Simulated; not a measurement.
# A plane-wave run on BBr3

Input file of the program:

```yaml
crystal:
  lattice:
    - [6.318727, 0.0, 0.0]
    - [-3.159364, 5.47218, 0.0]
    - [0.0, 0.0, 6.733958]
  atoms:
    - { symbol: Br, position: [0.03, 0.37, 0.25] }
    - { symbol: Br, position: [0.66, 0.03, 0.75] }
    - { symbol: Br, position: [0.63, 0.66, 0.25] }
    - { symbol: Br, position: [0.97, 0.63, 0.75] }
    - { symbol: Br, position: [0.34, 0.97, 0.25] }
    - { symbol: Br, position: [0.37, 0.34, 0.75] }
    - { symbol: B, position: [0.3333, 0.6667, 0.25] }
    - { symbol: B, position: [0.6666, 0.3333, 0.75] }
  symmetry: { tolerance: 0.0003 }
kpoints:
  mp_grid: { grid: [5, 5, 4], shift: [0, 0, 0] }
  band_path:
    path:
      - [0.0, 0.0, 0.0]
      - [0.49999993, 5.0e-08, 0.0]
      - [0.33333328, 0.33333343, 0.0]
      - [0.0, 0.0, 0.0]
      - [0.0, 0.0, 0.5]
      - [0.49999993, 5.0e-08, 0.5]
      - [0.33333328, 0.33333343, 0.5]
      - [0.0, 0.0, 0.5]
      - [0.49999993, 5.0e-08, 0.5]
      - [0.49999993, 5.0e-08, 0.0]
      - [0.33333328, 0.33333343, 0.5]
    npoints: 6
magnetization:
  spin_polarized: false
scf:
  occupations: { method: fermi_dirac }
  lower_state_search: "off"
  max_iter: 200
hamiltonian:
  pseudopotentials: { kind: paw }
  xc: r2scan
basis:
  ecutwfc: 500
  fft_grid_basis: typed
output:
  forces: true
  stress: true
  eigenvalues: true
  bader: true
  populations: true
  elf: true
  write_potential: true
  volumetric_format: npy
  dos:
    e_range: [-12, 8]
    de: 0.05
    projected: { site_lists: { B: [B], Br: [Br] } }
checkpoint:
  read: saved_state
```

The run starts from an earlier solution of this cell. 

Excerpt of what it printed:

```
SCF iter   1: F=-17074.8404 eV  Δρ=2.93e-4  dr2=9.67e-5  dr2_τ=8.55e-5
SCF iter   2: F=-17074.8403 eV  Δρ=1.39e-4  dr2=9.68e-6  dr2_τ=3.26e-5
SCF iter   3: F=-17074.8403 eV  Δρ=4.72e-5  dr2=1.79e-6  dr2_τ=3.24e-6
SCF iter   4: F=-17074.8403 eV  Δρ=5.81e-6  dr2=5.58e-8  dr2_τ=3.48e-8
Free energy (F): -17074.8403 eV
Harris-Foulkes:  -17074.8403 eV  (|F-HF|=1.31e-7)
Internal energy: -17074.8403 eV  (E = F + TS)
E sigma→0 (E₀):  -17074.8403 eV
Fermi energy:    2.8336 eV
--- Per-component energies (eV) ---
  E_band       = -220.9556
  E_kinetic    = 890.6097
  E_local      = -1648.5624  (includes V_loc(G=0)·N_el)
  E_nonlocal   = 445.1945
  E_hartree    = 442.7102
  E_xc         = -1561.5985
  E_vxc        = -762.5572  (∫ρ·V_xc dr)
  E_paw        = -13781.9259  (= ΣΔE_a)
  E_vpaw       = -70.1274  (= ΣTr[D̂ρ^β])
  E_aug_tail   =  0.0000  (compensation charges beyond the density's cutoff)
  E_vtau       = 39.0666  (kinetic-family band-sum trace: ∫τ·v_τ [+ j·A + Jᵃ·Aᵃ] dr)
  E_ewald      = -1860.2817
  E_core_change = -0.9860  (= ΣΔE_core)
  E_smearing   =  0.0000  (= −TS)
--- Forces (eV/Å), atoms counted from 1 ---
  atom   1  Br     0.0591    -0.0873     0.0000
  atom   2  Br     0.1051     0.0075     0.0000
  atom   3  Br     0.0461     0.0948     0.0000
  atom   4  Br    -0.0591     0.0873     0.0000
  atom   5  Br    -0.1051    -0.0075     0.0000
  atom   6  Br    -0.0461    -0.0948     0.0000
  atom   7  B      0.0000     0.0000     0.0000
  atom   8  B      0.0000     0.0000     0.0000
--- Stress (GPa, compression-positive) ---
        1.0889       0.0000       0.0000
        0.0000       1.0889       0.0000
        0.0000       0.0000       1.1125
  P = ⅓ Tr σ = 1.0968 GPa (10.968 kbar)
--- Löwdin populations: 8 sites ---
  site symbol       q [e]
     0     Br      6.8855
     1     Br      6.8855
     2     Br      6.8855
     3     Br      6.8855
     4     Br      6.8855
     5     Br      6.8855
     6      B      3.1618
     7      B      3.1618
  spilling = 0.0076 (of n_electrons = 48.0000)
--- Bader charges: 8 sites ---
  site symbol  charge [e]  shift [e]
     0     Br     -0.5792     0.0004
     1     Br     -0.5792     0.0004
     2     Br     -0.5792     0.0004
     3     Br     -0.5792     0.0004
     4     Br     -0.5792     0.0004
     5     Br     -0.5792     0.0004
     6      B      1.7376     0.0011
     7      B      1.7376     0.0011
```

Origin: a known structure type with other elements, at an estimated volume, so it need not be a known compound.

Run time: the run behind this (8 atoms in its input) took 3.3 min of wall time on one thread (processor not recorded). The program was a development build.
